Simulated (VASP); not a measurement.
Runs of VASP 6.6.1 on Cu5C2. The cell holds a slab with vacuum, 7 atoms: a = 2.556 Å, b = 2.556 Å, c = 23.548 Å, α = 90.00°, β = 90.00°, γ = 120.00°. The cell was built by a generator and needn't be a form met in nature.

```tsv
level	potentials or basis	gap on the mesh (eV)	largest force (eV/Å)
PBE+D3(BJ)	VASP PAW PBE potentials, release 64 (Cu, C)	none	0.80
LDA	VASP PAW LDA potentials, release 64 (Cu, C)	none	0.65
PBE+TS	VASP PAW PBE potentials, release 64 (Cu, C)	none	0.80
PBE	VASP PAW PBE potentials, release 64 (Cu, C)	none	0.59
PBE+D4	VASP PAW PBE potentials, release 64 (Cu, C)	none	(a)
```

Alike in all rows: task single point; no spin polarisation; cell as given; k mesh 12 × 12 × 1; cutoff (eV) 520; smearing fermi-dirac 0.05 eV.

Task: Estimate the missing entries.

Result: (a) 0.75.

Caveats: atom-pairwise D2, TS and ULG terms overbind metals (some runs).

A k mesh can miss the band edges.

A gap of «none» marks a metal or a gap under the smearing width.

Not every run made on this cell is shown here.

Run times: 5 timed runs behind this (inputs of 7 atoms) took 3.9 to 4.5 min of wall time each (median 4.1 min), on one MPI rank of Intel Xeon Platinum 8488C (Sapphire Rapids). The hosts were shared, so the times are rough.
